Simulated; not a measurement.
BP built on the wurtzite prototype, relaxed with r2SCAN: 4 runs, each a calculation of independent-particle optics. Space group P6_3mc (No. 186), hexagonal; a = 3.191 Å, c = 5.295 Å in the conventional setting, 11.67 Å³ an atom. Around B lie 4 P at 1.96–1.98 Å; around P lie 4 B at 1.96–1.98 Å. No spin polarisation and no zero-point or thermal motion; the cell was built from a prototype and may be hypothetical.

```
CELL_PARAMETERS angstrom
3.19081 0.00000 0.00000
-1.59541 2.76333 0.00000
0.00000 0.00000 5.29537
ATOMIC_POSITIONS crystal
B 0.33333 0.66667 0.00043
B 0.66667 0.33333 0.50043
P 0.33333 0.66667 0.37457
P 0.66667 0.33333 0.87457
```

On meshes this coarse, single peaks can be features of the mesh. No local fields, no excitons; the zone sum runs over the cells of the mesh, and ε∞ includes the bands left out of the spectrum. Up to four peaks are listed, those above 15 % of the tallest and inside the complete range; the four can differ from row to row. Rows marked drawn have settings drawn at random (some not listed).

| functional | k mesh | broadening (eV) | scissors (eV) | range (eV) | settings | direct gap on the mesh before scissors (eV) | ε∞ xx | ε∞ yy | ε∞ zz | complete up to (eV) | tallest peaks of mean ε₂ (eV) |
| --- | --- | --- | --- | --- | --- | --- | --- | --- | --- | --- | --- |
| PBE | 9×9×4 | 0.1 | 0.00 | 0–12 | chosen | 2.75 | 9.30 | 9.30 | 9.79 | 12.0 | 5.65 8.50 |
| r2SCAN | 9×9×4 | 0.1 | 0.00 | 0–12 | chosen | 2.90 | 8.63 | 8.63 | 9.08 | 12.0 | 6.05 9.00 |
| PBE | 9×9×4 | 0.1 | 0.88 (to HSE06) | 0–12 | chosen | 2.75 | 8.27 | 8.27 | 8.66 | 12.0 | 6.50 9.40 |

Problem. Estimate from these rows what the further settings give.
```tsv
functional	k mesh	broadening (eV)	scissors (eV)	range (eV)	settings
PBE	6×6×4	0.05	2.50	0–20	drawn
```

Solution.

| functional | k mesh | broadening (eV) | scissors (eV) | range (eV) | settings | direct gap on the mesh before scissors (eV) | ε∞ xx | ε∞ yy | ε∞ zz | complete up to (eV) | tallest peaks of mean ε₂ (eV) |
| --- | --- | --- | --- | --- | --- | --- | --- | --- | --- | --- | --- |
| PBE | 6×6×4 | 0.05 | 2.50 | 0–20 | drawn | 2.74 | 6.94 | 6.94 | 7.21 | 20.0 | 8.20 |

The fundamental gap is indirect (1.04 eV with PBE on 9×9×4); the table holds the direct one.

Timing: 4 timed runs behind this (inputs of 4 atoms) needed 8.5 to 14 s of wall time each, on 4 threads of Intel Xeon at 2.6 GHz (Ice Lake). Launch command: `dft run input.yaml --threads 4 --pin off --max-ram 3686MiB --backend cpu --events-out ev --progress --plain --runs-dir out`. The hosts were shared, and the program was a development build.
